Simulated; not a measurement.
Computed with DFT PBE, scalar-relativistic, plane waves, PAW. The screen uses 420 eV, coarse Γ-centred meshes (up to 0.6 Å⁻¹ on the start cell), Gaussian smearing of 0.2 eV, tolerances of 0.08 eV/Å and 0.8 GPa and 16 steps at most, with the symmetry of each start kept. Magnetic atoms start with parallel moments. Energies are free energies per atom, good to about 0.1 eV/atom between metallic cells, end volumes are rough, and groups of ends are read at 0.1 Å.

Two trial cells of FeRe2Ge2P, not yet relaxed:

A.

```xyz
6
Lattice="4.2201 0.0000 0.0000 -2.1101 3.6547 0.0000 0.0000 0.0000 8.1196" Properties=species:S:1:pos:R:3 pbc="T T T"
Fe    0.0000    0.0000    4.0598
Re    0.0000    2.4365    0.0000
Re    2.1101    1.2182    0.0000
Ge    0.0000    0.0000    1.7406
Ge    0.0000    0.0000    6.3790
P     0.0000    0.0000    0.0000
```

B.

```xyz
6
Lattice="2.3404 1.3512 5.4455 -2.3404 1.3512 5.4455 0.0000 -2.7024 5.4455" Properties=species:S:1:pos:R:3 pbc="T T T"
Fe    0.0000    0.0000    0.0000
Re    0.0000    0.0000   12.1948
Re    0.0000    0.0000    4.1417
Ge    0.0000    0.0000    9.8169
Ge    0.0000    0.0000    6.5196
P     0.0000    0.0000    8.1683
```

**Question.** Which is lower as given, and which after relaxing?

**Answer.** As given, A is lower by 0.50 eV/atom. Relaxed, B is lower by 0.95 eV/atom, so the order turns round. A goes from P6/mmm at 20.9 Å³/atom to P6/mmm at 25.3 Å³/atom and gains 1.32 eV/atom. B goes from R-3m at 17.2 Å³/atom to R-3m at 14.0 Å³/atom and gains 2.78 eV/atom. The closest pair in A goes from Ge–P at 1.74 Å to Fe–Ge at 2.29 Å. The closest pair in B goes from Ge–P at 1.65 Å to Fe–Ge at 2.39 Å. At the end: counting Ge or P atoms around Fe and Re (for each partner element, those within 1.25 times its shortest distance or 1.15 times the sum of covalent radii, where it is the nearest in units of that sum or under 1.3; a plus sign parts groups by distance over the sum of covalent radii), A has Fe 2, Re 3+6 and B has Fe 6, Re 7. The lowest end among all the guesses of this search lies 0.35 eV/atom under the better of the two.

Spin–orbit coupling, which can matter for Re, is left out. Other magnetic orders may lie lower.

Of two of the runs behind this (PBE cell relaxation; inputs of 6 atoms), the shorter took 2 min of wall time and the longer 2.7 min, on one thread of Arm Neoverse V2. Launch command: `dft run input.yaml --threads 1 --pin off --max-ram 2560MiB --backend cpu --events-out ev --progress --plain --runs-dir out`. The hosts were shared with other jobs. The program was a development build.
